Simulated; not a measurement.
**HfHg$_{2}$, a known structure type with other elements, at an estimated volume**

```xyz
6
Lattice="0.0371 4.0662 4.0919 4.1898 -0.0338 4.1628 4.2021 4.1495 -0.0462" Properties=species:S:1:pos:R:3 pbc="T T T"
Hf    4.1686    8.0899    4.0294
Hf    2.0141    2.0217    1.9960
Hg    5.3375    5.2837    5.0935
Hg    4.9886    2.8398    3.2607
Hg    3.4099    3.0047    5.1706
Hg    3.2206    4.9407    3.0424
```

The numbers come from plane-wave PAW DFT: r2SCAN, no spin polarisation, 500 eV, 4×4×4 (shifted by 0, 0.5, 0.5 steps) k points, cold occupations (width 0.1148 eV). Nothing was relaxed.

**Question.** Is it stable against the elements?

**Answer.** 0.44 eV an atom against the elements' usual phases (free molecules for gases, crystals otherwise, with no correction for O₂ or N₂), so at this geometry it isn't bound against them. Relaxing would lower it.

**Question.** Is the cell too large or too small?

**Answer.** The pressure is -5.7 GPa (compression positive), so with the atoms held at these fractions the cell would first shrink; the forces are large, so a full relaxation may end otherwise. The principal stresses -8.5, -7.1, -1.6 GPa differ, so its shape would change too.

**Question.** Which atom feels the largest force, and which way?

**Answer.** The largest is on Hg5: 3.89 eV/Å, components (-2.18, 0.13, 3.22). It makes 174° with the line to a nearest neighbour, Hg4 at 2.48 Å, pointing away from it.

**Question.** Is there a gap?

**Answer.** It is a metal, with about 6.5 states/eV a cell as the mean within 0.25 eV of the Fermi level, mostly Hf d (82 %).

**Question.** What do density and ELF say about some of the short contacts?

**Answer.** Hg–Hg at 2.48 Å: least valence density 0.58 e/Å³ and ELF 0.23 there. Hf–Hg at 3.13 Å: least valence density 0.18 e/Å³ and ELF 0.17 there. Hf–Hf at 3.49 Å: least valence density 0.16 e/Å³ and ELF 0.57 there. These are pseudo-fields; inside the PAW spheres they differ from the all-electron ones.

Origin: a known structure type with other elements, at an estimated volume, so it need not be a known compound. Caveats: the k mesh is coarse if the cell is a metal; atoms or cell far from equilibrium.

Time and hardware: the run behind this (6 atoms in its input) took 48 s of wall time on one thread (processor not recorded). The program was a development build.
